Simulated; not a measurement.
A relaxed cell of CdHgS₂ is given with its symmetry left out. The cell was found from a structure generator's guess, not taken from experiment.

Theory: DFT PBE, scalar-relativistic, plane waves, PAW. Cutoff 420 eV, Γ-centred mesh, Gaussian smearing, no spin polarisation.

```cif
data_structure
_symmetry_space_group_name_H-M 'P 1'
_symmetry_Int_Tables_number 1
_cell_length_a 5.0456
_cell_length_b 5.0456
_cell_length_c 3.5896
_cell_angle_alpha 90.000
_cell_angle_beta 90.000
_cell_angle_gamma 90.000
_cell_volume 91.38
loop_
_atom_site_label
_atom_site_type_symbol
_atom_site_fract_x
_atom_site_fract_y
_atom_site_fract_z
_atom_site_occupancy
Cd1 Cd 0.50000 0.50000 0.50000 1
Hg1 Hg 0.00000 0.00000 0.00000 1
S1 S 0.50000 0.00000 0.00000 1
S2 S 0.00000 0.50000 0.00000 1
```

Energies over the elements count from the elements' standard structures at the same level, with no fitted energy shifts. The references include crystalline Hg.

Question: What space group does it have?

Answer: P4/mmm (No. 123). Conventional cell: a = 5.046 Å, c = 3.590 Å. Around Cd lie 8 S at 3.10 Å; Hg is surrounded by 4 S at 2.52 Å; S has 2 Hg at 2.52 Å and 4 Cd at 3.10 Å.

Question: What is its formation energy per atom?

Answer: +0.09 eV/atom. It can't be a ground state, since the elements alone are lower.

Question: Is it a metal?

Answer: Yes, bands cross the Fermi level on the 10×10×14 mesh.

Question: From what recipe could a structure generator have reached it?

Answer: One such recipe: perovskite family, infinite layers (P4/mmm, No. 123). Other recipes can lead to the same cell.

The last run used a 10×10×14 mesh (in the run's order of axes) for its 4-atom cell and Gaussian smearing of 0.10 eV. Spin–orbit coupling, which can matter for Hg, is left out. The reference form of S is held partly by dispersion forces, which this level lacks. A structure relaxed within its symmetry needn't be a true minimum. Another cell of CdHgS2 relaxed alike, in P-6m2, lies 0.32 eV/atom lower, so this cell isn't the stable form at this level.

Wall-clock times with 4 atoms in the input, where recorded: PBE single point, 2.7 s; PBE cell relaxation (3 runs), 41 s to 2.3 min each. They ran on one thread of Arm Neoverse V2 or Intel Xeon Platinum 8488C (Sapphire Rapids). Launch command: `dft run input.yaml --threads 1 --pin off --max-ram 2048MiB --backend cpu --events-out ev --progress --plain --runs-dir out`. The times give a sense of scale, and aren't a controlled comparison. The hosts were shared with other jobs. The program was a development build.
